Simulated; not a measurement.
Two states of CoF₂

```
CELL_PARAMETERS angstrom
4.88920 0.00000 0.00000
0.00000 4.88920 0.00000
0.00000 0.00000 3.21393
ATOMIC_POSITIONS crystal
Co 0.00000 0.00000 0.00000
Co 0.50000 0.50000 0.50000
F 0.30400 0.30400 0.00000
F 0.69600 0.69600 0.00000
F 0.80400 0.19600 0.50000
F 0.19600 0.80400 0.50000
```

Method: PBE; PAW, plane waves to 420 eV, 5×5×7 Γ-centred mesh, fermi-dirac occupations (width 0.0113 eV), atoms fixed.

State A: Co1 up, Co2 up (collinear spin). State B: Co1 up, Co2 down (collinear spin).

**Question.** Which state is lower, and how do they differ?

**Answer.** State B is lower by 7.9 meV an atom at zero smearing.

```tsv
state	free energy (meV/atom)	largest moment in a small sphere (μB)	net moment (μB/cell)	gap on mesh (eV)	pressure (GPa)	largest force (eV/Å)
A	7.9	2.60	6.00	0.50	-5.1	0.05
B	0.0	2.56	0.00	0.66	-5.3	0.04
```

Origin: a known structure type with other elements, at an estimated volume, so it need not be a known compound. Caveats: gaps of Fe, Co and Ni magnets come out low on these datasets; an odd or shifted mesh can miss the band edges, so this level's true gap may be smaller.

Of two timed runs behind this (inputs of 6 atoms), the shorter needed 61 s of wall time and the longer 2.5 min, on one thread of Intel Xeon Platinum 8375C (Ice Lake). The hosts were shared, so the times are rough. The program was a development build.
